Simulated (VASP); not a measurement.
# MgZn2O3 (Cmc2_1) in VASP: relaxation of cell and atoms with PBE

Aim: the relaxation of cell and atoms of MgZn2O3 with PBE.

Everything below comes from runs of VASP 6.6.1. Logs are shortened: lines on timing, memory, paths and dates and some standing lists are left out, and cuts for length are marked.

## 1. The crystal as given

The structure is orthorhombic, space group Cmc2_1 (No. 36). Conventional cell: a = 9.872 Å, b = 5.692 Å, c = 5.256 Å, α = 90.00°, β = 90.00°, γ = 90.00°. Around Mg (site symmetry m) lie 4 O at 1.98 to 2.00 Å. Around Zn (site symmetry 1) lie 4 O at 2.00 to 2.02 Å. Around O (site symmetry 1) lie 1 Mg at 1.98 Å and 3 Zn at 2.00 to 2.02 Å. Around O (site symmetry m) lie 2 Mg at 1.99 to 2.00 Å and 2 Zn at 2.01 Å.

The cell was built by a generator and needn't be a form met in nature.

## 2. Relaxation of cell and atoms, PBE

INCAR

```
PREC = Accurate ; ENCUT = 520
EDIFF = 1E-6 ; ISMEAR = 0
SIGMA = 0.03 ; LREAL = False
LASPH = True ; NELM = 120
ALGO = Normal ; ISIF = 3
LWAVE = False ; LCHARG = False
GGA = PE ; IBRION = 2
NSW = 90 ; EDIFFG = -0.01
KPAR = 4
```

KPOINTS

```
Automatic mesh
0
Gamma
  6 6 6
```

POSCAR

```
MgZn2O3
1.0
    4.9360000000     -2.8460000000      0.0000000000
    4.9360000000      2.8460000000      0.0000000000
    0.0000000000      0.0000000000      5.2560000000
Mg Zn O
2 4 6
Direct
    0.3325720300      0.6674279700      0.9996194800
    0.6674279700      0.3325720300      0.4996194800
    0.0001936200      0.6667431700      0.4984779300
    0.6667431700      0.0001936200      0.9984779300
    0.9998063800      0.3332568300      0.9984779300
    0.3332568300      0.9998063800      0.4984779300
    0.0024363900      0.6665263400      0.8820395700
    0.6665263400      0.0024363900      0.3820395700
    0.9975636100      0.3334736600      0.3820395700
    0.3334736600      0.9975636100      0.8820395700
    0.3360857300      0.6639142700      0.3795662100
    0.6639142700      0.3360857300      0.8795662100
```

Potentials or basis: VASP PAW PBE potentials, release 64 (Mg, Zn, O).

Started as:

```
$ cat potpaw_PBE.64/Mg/POTCAR potpaw_PBE.64/Zn/POTCAR potpaw_PBE.64/O/POTCAR > POTCAR
$ mpirun -np 4 vasp_std > vasp.out
```

OUTCAR:

```text
PREC = Accurate
   ENCUT = 520
   EDIFF = 1E-6
   ISMEAR = 0
   LREAL = False
   LASPH = True
   NELM = 120
   ISIF = 3
   GGA = PE
   IBRION = 2
   NSW = 90
   EDIFFG = -0.01

 ion  position               nearest neighbor table
   1  0.333  0.667  1.000-   7 1.98  10 1.98  12 1.99  11 2.00   3 3.24   6 3.24   3 3.25   6 3.25
                             2 3.25   2 3.25   5 3.28   4 3.28   4 3.29   5 3.29   4 3.29   5 3.29
   2  0.667  0.333  0.500-   8 1.98   9 1.98  11 1.99  12 2.00   4 3.24   5 3.24   4 3.25   5 3.25
                             1 3.25   1 3.25   6 3.28   3 3.28   6 3.29   3 3.29   6 3.29   3 3.29
   3  0.000  0.667  0.498-   8 2.00   9 2.00  11 2.01   7 2.02   1 3.24   1 3.25   2 3.28   2 3.29
                             2 3.29
   4  0.667  0.000  0.998-   7 2.00  10 2.00  12 2.01   8 2.02   2 3.24   2 3.25   1 3.28   1 3.29
                             1 3.29
   5  1.000  0.333  0.998-  10 2.00   7 2.00  12 2.01   9 2.02   2 3.24   2 3.25   1 3.28   1 3.29
                             1 3.29
   6  0.333  1.000  0.498-   9 2.00   8 2.00  11 2.01  10 2.02   1 3.24   1 3.25   2 3.28   2 3.29
                             2 3.29
   7  0.002  0.667  0.882-   1 1.98   4 2.00   5 2.00   3 2.02
   8  0.667  0.002  0.382-   2 1.98   3 2.00   6 2.00   4 2.02
   9  0.998  0.333  0.382-   2 1.98   6 2.00   3 2.00   5 2.02
  10  0.333  0.998  0.882-   1 1.98   5 2.00   4 2.00   6 2.02
  11  0.336  0.664  0.380-   2 1.99   1 2.00   3 2.01   6 2.01
  12  0.664  0.336  0.880-   1 1.99   2 2.00   4 2.01   5 2.01

  LATTYP: Found a base centered orthorhombic cell.
 ALAT       =     5.6920000000
 B/A-ratio  =     1.7343640197
 C/A-ratio  =     0.9234012649

  Lattice vectors:

 A1 = (  -4.9360000000,  -2.8460000000,   0.0000000000)
 A2 = (   4.9360000000,  -2.8460000000,   0.0000000000)
 A3 = (   0.0000000000,   0.0000000000,   5.2560000000)

Analysis of symmetry for initial positions (statically):
=====================================================================
 Subroutine PRICEL returns:
 Original cell was already a primitive cell.

 Routine SETGRP: Setting up the symmetry group for a
 base centered orthorhombic supercell.

 Subroutine GETGRP returns: Found  4 space group operations
 (whereof  2 operations were pure point group operations)
 out of a pool of  8 trial point group operations.

The static configuration has the point symmetry C_1h.
 The point group associated with its full space group is C_2v.

Analysis of symmetry for dynamics (positions and initial velocities):
=====================================================================
 Subroutine PRICEL returns:
 Original cell was already a primitive cell.

 Routine SETGRP: Setting up the symmetry group for a
 base centered orthorhombic supercell.

 Subroutine GETGRP returns: Found  4 space group operations
 (whereof  2 operations were pure point group operations)
 out of a pool of  8 trial point group operations.

The dynamic configuration has the point symmetry C_1h.
 The point group associated with its full space group is C_2v.

 Subroutine INISYM returns: Found  4 space group operations
 (whereof  2 operations are pure point group operations),
 and found     1 'primitive' translations

----------------------------------------------------------------------------------------

                                     Primitive cell

  volume of cell :     147.6711

  direct lattice vectors                    reciprocal lattice vectors
     4.936000000 -2.846000000  0.000000000     0.101296596 -0.175685172  0.000000000
     4.936000000  2.846000000  0.000000000     0.101296596  0.175685172  0.000000000
     0.000000000  0.000000000  5.256000000     0.000000000  0.000000000  0.190258752

  length of vectors
     5.697702344  5.697702344  5.256000000     0.202796154  0.202796154  0.190258752

  position of ions in fractional coordinates (direct lattice)
     0.332572030  0.667427970  0.999619480
     0.667427970  0.332572030  0.499619480
     0.000193620  0.666743170  0.498477930
     0.666743170  0.000193620  0.998477930
     0.999806380  0.333256830  0.998477930
     0.333256830  0.999806380  0.498477930
     0.002436390  0.666526340  0.882039570
     0.666526340  0.002436390  0.382039570
     0.997563610  0.333473660  0.382039570
     0.333473660  0.997563610  0.882039570
     0.336085730  0.663914270  0.379566210
[... 42 lines left out ...]

 Following reciprocal coordinates:
            Coordinates               Weight
  0.000000  0.000000  0.000000      1.000000
  0.166667 -0.000000  0.000000      4.000000
  0.333333  0.000000  0.000000      4.000000
  0.500000 -0.000000  0.000000      2.000000
  0.166667  0.166667  0.000000      2.000000
  0.333333  0.166667  0.000000      4.000000
[... 16 lines left out ...]
  0.333333  0.333333  0.166667      4.000000
  0.500000  0.333333  0.166667      8.000000
 [... further k-points ...]
   k-points           NKPTS =     52   k-points in BZ     NKDIM =     52   number of bands    NBANDS=     52
   number of dos      NEDOS =    301   number of ions     NIONS =     12
   total plane-waves  NPLWV =  70560
   dimension x,y,z NGX =    42 NGY =   42 NGZ =   40
   dimension x,y,z NGXF=    84 NGYF=   84 NGZF=   80
   ions per type =               2   4   6
   NGX,Y,Z   is equivalent  to a cutoff of  12.25, 12.25, 12.65 a.u.
   NGXF,Y,Z  is equivalent  to a cutoff of  24.51, 24.51, 25.30 a.u.
 SYSTEM =  unknown system
   PREC   = accura    normal or accurate (medium, high low for compatibility)
   ISTART =      0    job   : 0-new  1-cont  2-samecut
   ICHARG =      2    charge: 1-file 2-atom 10-const
   ISPIN  =      1    spin polarized calculation?
   LNONCOLLINEAR =      F non collinear calculations
   LSORBIT =      F    spin-orbit coupling
   LASPH  =      T    aspherical Exc in radial PAW
   ENCUT  =  520.0 eV  38.22 Ry    6.18 a.u.  10.59 10.59  9.77*2*pi/ulx,y,z
   NELM   =    120;   NELMIN=  2; NELMDL= -5     # of ELM steps
   EDIFF  = 0.1E-05   stopping-criterion for ELM
   LREAL  =      F    real-space projection
   EDIFFG = -.1E-01   stopping-criterion for IOM
   NSW    =     90    number of steps for IOM
   IBRION =      2    ionic relax: 0-MD 1-quasi-New 2-CG
   NFREE  =      1    steps in history (QN), initial steepest desc. (CG)
   ISIF   =      3    stress and relaxation
   ISYM   =      2    0-nonsym 1-usesym 2-fastsym
   POTIM  = 0.5000    time-step for ionic-motion
   TEBEG  =    0.0;   TEEND  =   0.0 temperature during run
   PSTRESS=    0.0 pullay stress
   NELECT =      88.0000    total number of electrons
   NUPDOWN=      -1.0000    fix difference up-down
   EMIN   =  10.00;   EMAX   =-10.00  energy-range for DOS
   EFERMI =   0.00;   METHOD = LEGACY
   ISMEAR =     0;   SIGMA  =   0.03  broadening in eV -4-tet -1-fermi 0-gaus
   EFERMI_NEDOS =   21; number of points for ismear=-14 and -15
   IALGO  =     38    algorithm
   IMIX   =      4    mixing-type and parameters
     AMIX     =   0.40;   BMIX     =  1.00
     AMIX_MAG =   1.60;   BMIX_MAG =  1.00
  volume/ion in A,a.u.               =      12.31        83.04
  Fermi-wavevector in a.u.,A,eV,Ry     =   1.377645  2.603371 25.822568  1.897905
  Thomas-Fermi vector in A             =   2.502779
   LORBIT       =      0    0 simple, 1 ext, 2 COOP (PROOUT), +10 PAW based schemes
   GGA     = PE    functional components
   LHFCALC =     F    Hartree Fock is set to
   AEXX    =    0.0000 exact exchange contribution
   IVDW    =     0    specifies the selected vdW correction
   LEPSILON=     F    determine dielectric tensor
   LRPA    =     F    only Hartree local field effects (RPA)
 conjugate gradient relaxation of ions
 non-spin polarized calculation
 Gauss-broadening in eV      SIGMA  =   0.03
  energy-cutoff  :      520.00
  volume of cell :      147.67
 maximum number of plane-waves:      4006
   NGX = 21   NGY = 21   NGZ = 19

--------------------------------------- Ionic step        1  -------------------------------------------

 number of electron      88.0000064 magnetization

 Free energy of the ion-electron system (eV)
  ---------------------------------------------------
  ext. energy  EPLUGINS =         0.00000000
  ---------------------------------------------------
  free energy    TOTEN  =       -59.34067026 eV

  energy without entropy =      -59.34067026  energy(sigma->0) =      -59.34067026

------------------------ aborting loop because EDIFF is reached ----------------------------------------

  FORCE on cell =-STRESS in cart. coord.  units (eV):
  Direction    XX          YY          ZZ          XY          YZ          ZX
  --------------------------------------------------------------------------------------
  -------------------------------------------------------------------------------------
  Total        0.0221950      0.0861139      0.1645840      0.0000000      0.0000000      0.0000000
  in kB        0.2408079      0.9343041      1.7856761      0.0000000      0.0000000      0.0000000
  external PRESSURE =       0.9869293 kB  Pullay stress =       0.0000000 kB
[... 119 lines left out ...]
  FREE ENERGIE OF THE ION-ELECTRON SYSTEM (eV)
  ---------------------------------------------------
  free  energy   TOTEN  =       -59.3414640853 eV

  energy  without entropy=      -59.3414640853  energy(sigma->0) =      -59.34146409

[... ionic steps 4 to 9 ...]

--------------------------------------- Ionic step       10  -------------------------------------------

 number of electron      88.0000064 magnetization

------------------------ aborting loop because EDIFF is reached ----------------------------------------
[... 87 lines left out ...]
--------------------------------------- Ionic step       12  -------------------------------------------

 number of electron      88.0000064 magnetization

 Free energy of the ion-electron system (eV)
  ---------------------------------------------------
  ext. energy  EPLUGINS =         0.00000000
  ---------------------------------------------------
  free energy    TOTEN  =       -59.34205374 eV

  energy without entropy =      -59.34205374  energy(sigma->0) =      -59.34205374

 E-fermi :   1.0124     XC(G=0): -10.3350

 val. band max:        0.8487841658   @ k =   0.0000   0.0000   0.0000
 cond. band min:       2.4538218076   @ k =   0.0000   0.0000   0.0000
 fundamental gap:      1.6050376418
 Fermi energy:         1.0123886255

 k-point     1 :       0.0000    0.0000    0.0000
  band No.  band energies     occupation
      1     -16.3518      2.00000
      2     -15.6970      2.00000
      3     -15.6153      2.00000
      4     -15.6129      2.00000
      5     -15.5168      2.00000
      6     -15.4991      2.00000
[... 1309 lines left out ...]
     51       9.1086      0.00000
     52       9.3628      0.00000

 [... further k-points ...]

------------------------ aborting loop because EDIFF is reached ----------------------------------------

  FORCE on cell =-STRESS in cart. coord.  units (eV):
  Direction    XX          YY          ZZ          XY          YZ          ZX
  --------------------------------------------------------------------------------------
  -------------------------------------------------------------------------------------
  Total        0.0393674      0.0360392      0.0030521      0.0000000      0.0000000      0.0000000
  in kB        0.4267639      0.3906853      0.0330862      0.0000000      0.0000000      0.0000000
  external PRESSURE =       0.2835118 kB  Pullay stress =       0.0000000 kB
[... 27 lines left out ...]
  FREE ENERGIE OF THE ION-ELECTRON SYSTEM (eV)
  ---------------------------------------------------
  free  energy   TOTEN  =       -59.3420537415 eV

  energy  without entropy=      -59.3420537415  energy(sigma->0) =      -59.34205374

 reached required accuracy - stopping structural energy minimisation
```

Wall time 14 min (4 MPI ranks of Intel Xeon Platinum 8375C at 2.90GHz (Ice Lake), shared host); peak memory 0.46 GiB.

Results:

- Free energy: -59.3421 eV
- Relaxed volume: 12.32 Å³/atom
- Relaxed cell: a = 5.691 Å, b = 5.691 Å, c = 5.270 Å, α = 90.00°, β = 90.00°, γ = 60.00°
- Space group after relaxing (to 0.05 Å): Cmc2_1 (No. 36)
- Energy gained by relaxing: 0.1 meV/atom
- Ionic steps: 12
- Pressure after relaxing: 0.0 GPa
- Largest force after relaxing: 0.008 eV/Å
- Band gap on the k mesh: 1.61 eV, direct

Forces in eV/Å, atoms in the order of the input:
```
Mg   0.000  0.005 -0.006
Mg   0.000 -0.005 -0.006
Zn  -0.002 -0.003  0.001
Zn  -0.002  0.003  0.001
Zn   0.002  0.003  0.001
Zn   0.002 -0.003  0.001
O   -0.002  0.006  0.002
O   -0.002 -0.006  0.002
O    0.002 -0.006  0.002
O    0.002  0.006  0.002
O    0.000  0.001 -0.001
O    0.000 -0.001 -0.001
```

Step by step:
| step | energy change (eV) | largest force (eV/Å) | pressure (GPa) | volume (Å³) |
| --- | --- | --- | --- | --- |
| 1 | 0.0000 | 0.0546 | 0.10 | 147.67 |
| 2 | -0.0006 | 0.0311 | -0.01 | 147.83 |
| 3 | -0.0008 | 0.0182 | -0.12 | 147.96 |
| 4 | -0.0011 | 0.0159 | -0.02 | 147.79 |
| 5 | -0.0011 | 0.0155 | 0.10 | 147.66 |
| 6 | -0.0013 | 0.0114 | 0.08 | 147.75 |
| 7 | -0.0013 | 0.0145 | 0.01 | 147.81 |
| 8 | -0.0013 | 0.0135 | -0.03 | 147.79 |
| 9 | -0.0013 | 0.0122 | 0.03 | 147.77 |
| 10 | -0.0013 | 0.0130 | 0.07 | 147.79 |
| 11 | -0.0013 | 0.0133 | 0.00 | 147.79 |
| 12 | -0.0014 | 0.0081 | 0.03 | 147.79 |

Final structure:
```
CELL_PARAMETERS angstrom
4.92846 -2.84533 0.00000
4.92846 2.84533 0.00000
0.00000 0.00000 5.26969
ATOMIC_POSITIONS crystal
Mg 0.33214 0.66786 0.00148
Mg 0.66786 0.33214 0.50148
Zn 0.00105 0.66594 0.49846
Zn 0.66594 0.00105 0.99846
Zn 0.99895 0.33406 0.99846
Zn 0.33406 0.99895 0.49846
O 0.00216 0.66732 0.88125
O 0.66732 0.00216 0.38125
O 0.99784 0.33268 0.38125
O 0.33268 0.99784 0.88125
O 0.33767 0.66233 0.37932
O 0.66233 0.33767 0.87932
```

Levels at points of the mesh, in eV from the valence-band top:
```csv
k point,band 42,band 43,band 44,band 45,band 46,band 47
"(0.00, 0.00, 0.00)",-0.03,-0.02,0.00,1.61,5.88,7.76
"(0.50, 0.00, 0.00)",-0.54,-0.39,-0.35,4.29,4.49,6.46
"(0.50, 0.50, 0.00)",-0.64,-0.29,-0.28,4.18,4.70,6.25
"(0.00, 0.00, 0.50)",-0.28,-0.27,-0.27,4.09,4.09,8.11
"(0.50, 0.00, 0.50)",-0.83,-0.72,-0.72,5.53,5.53,5.71
"(0.50, 0.50, 0.50)",-0.80,-0.74,-0.74,5.50,5.50,5.76
```
